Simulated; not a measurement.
## What DFT gives for LuAs2ClO4

```yaml
crystal:
  lattice:
    - [3.76994, -0.02602, -0.05534]
    - [-0.02602, 3.71473, -0.04329]
    - [-0.12818, -0.10026, 8.52279]
  atoms:
    - { symbol: Cl, position: [0.98175, 0.98550, 0.49483] }
    - { symbol: Lu, position: [0.99399, 0.00268, 0.99296] }
    - { symbol: O, position: [0.49720, 0.99669, 0.84965] }
    - { symbol: O, position: [0.00537, 0.52098, 0.84983] }
    - { symbol: O, position: [0.50130, 0.01268, 0.15267] }
    - { symbol: O, position: [0.99484, 0.50045, 0.14903] }
    - { symbol: As, position: [0.49443, 0.49634, 0.71647] }
    - { symbol: As, position: [0.50735, 0.49097, 0.27996] }
```

Method: r2SCAN, no spin polarisation; PAW, plane waves to 500 eV, 5×5×2 (shifted by 0.5, 0.5, 0 steps) mesh, methfessel-paxton occupations (width 0.0973 eV), atoms fixed.

What is the formation energy?

-1.71 eV an atom against the elements' usual phases (free molecules for gases, crystals otherwise, with no correction for O₂ or N₂), so it is bound against them; other compounds may still compete. Relaxing would lower it.

Metal or insulator? Give the gap.

The gap on the k mesh is 1.02 eV; the mesh may miss the band edges, so the true gap of this level can be smaller.

Which orbitals make up the band edges?

Within 0.7 eV of the edges, the states project mainly on O p (67 %) and Lu f (16 %) below the gap and on As p (65 %) and O p (12 %) above it.

What do density and ELF say about some of the short contacts?

O–As at 2.06 Å: least valence density 0.64 e/Å³ and ELF 0.49 there. Lu–O at 2.14 Å: least valence density 0.57 e/Å³ and ELF 0.16 there. O–O at 2.55 Å: least valence density 0.18 e/Å³ and ELF 0.07 there, a closed-shell (ionic or weak) contact. These are pseudo-fields; inside the PAW spheres they differ from the all-electron ones.

Is the cell too large or too small?

The pressure is -9.4 GPa (compression positive), so with the atoms held at these fractions the cell would first shrink; the forces are large, so a full relaxation may end otherwise. The principal stresses -12.8, -10.1, -5.4 GPa differ, so its shape would change too.

Origin: a known structure type with other elements, at an estimated volume, so it need not be a known compound. Caveats: an odd or shifted mesh can miss the band edges, so this level's true gap may be smaller; atoms or cell far from equilibrium.

Cost: the run behind this (8 atoms in its input) took 65 s (wall time) on one thread (processor not recorded). The program was a development build.
